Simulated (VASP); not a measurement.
A run of VASP 6.6.1 is set up as follows.

INCAR

```
ALGO     = Fast           # electronic algorithm
EDIFF    = 1E-6           # SCF threshold, eV
ENCUT    = 520            # plane-wave cutoff, eV
GGA      = PE             # functional
ISIF     = 2              # what is computed and relaxed
ISMEAR   = -1             # smearing method
LASPH    = T              # aspherical terms in the spheres
LCHARG   = T              # write CHGCAR
LELF     = T              # ELF
LREAL    = F              # projectors in reciprocal space
LVHAR    = T            
LWAVE    = F              # write WAVECAR
NBANDS   = 55             # bands
NELM     = 100            # most SCF steps
PREC     = Accurate       # precision mode
SIGMA    = 0.05           # smearing width, eV
```

File KPOINTS:

```
k-points
0
Gamma
  2 2 4
```

File POSCAR:

```
Zr3Si2
1.0
    7.4769590000     -0.0317840000      0.0020390000
   -0.0317840000      7.3384770000     -0.0133470000
    0.0010240000     -0.0067050000      3.5273540000
Zr Si
6 4
Direct
    0.9958589535      0.9996482039      0.0168488187
    0.4892222211      0.4989107250      0.9930561087
    0.1846948781      0.6854812366      0.4993208862
    0.3318829172      0.1745897275      0.4972607059
    0.8249015200      0.3232667691      0.4988934106
    0.6750005937      0.8143601453      0.4774014569
    0.3721710858      0.8850930273      0.0047334290
    0.1286057027      0.3806562758      0.9865356276
    0.6358992505      0.1102191087      1.0347460152
    0.8803651998      0.6249782996     -0.0080016010
```

Potentials or basis: VASP PAW PBE potentials, release 64 (Zr_sv, Si).

Run with:

```bash
$ cat potpaw_PBE.64/Zr_sv/POTCAR potpaw_PBE.64/Si/POTCAR > POTCAR
$ mpirun -np 1 vasp_std > vasp.out
```

What does it give for the largest force?

1.448 eV/Å.

Estimate the pressure.

-4.0 GPa.

Estimate the band gap on the k mesh.

none (metal or under the smearing width).

Forces on the atoms (eV/Å):
```
Zr   0.498  0.121 -0.402
Zr   0.943  0.031  0.078
Zr  -0.958 -0.798 -0.103
Zr  -0.059  0.107  0.163
Zr   0.401  0.306  0.250
Zr  -0.428  0.290  1.057
Si   0.688 -0.070 -0.281
Si  -0.494 -0.062  0.343
Si  -0.823  0.484 -1.089
Si   0.231 -0.411 -0.016
```

Caveat: the k mesh is coarse (spacing up to 0.45 Å⁻¹), so the values aren't converged; forces of over 1 eV/Å show positions far from the minimum, so gaps and moduli don't describe the material at rest.

Timing: the PBE single point behind this (10 atoms in its input) took 1.7 min (wall time) on one MPI rank of Intel Xeon 6975P-C (Granite Rapids). The host was shared with other jobs.
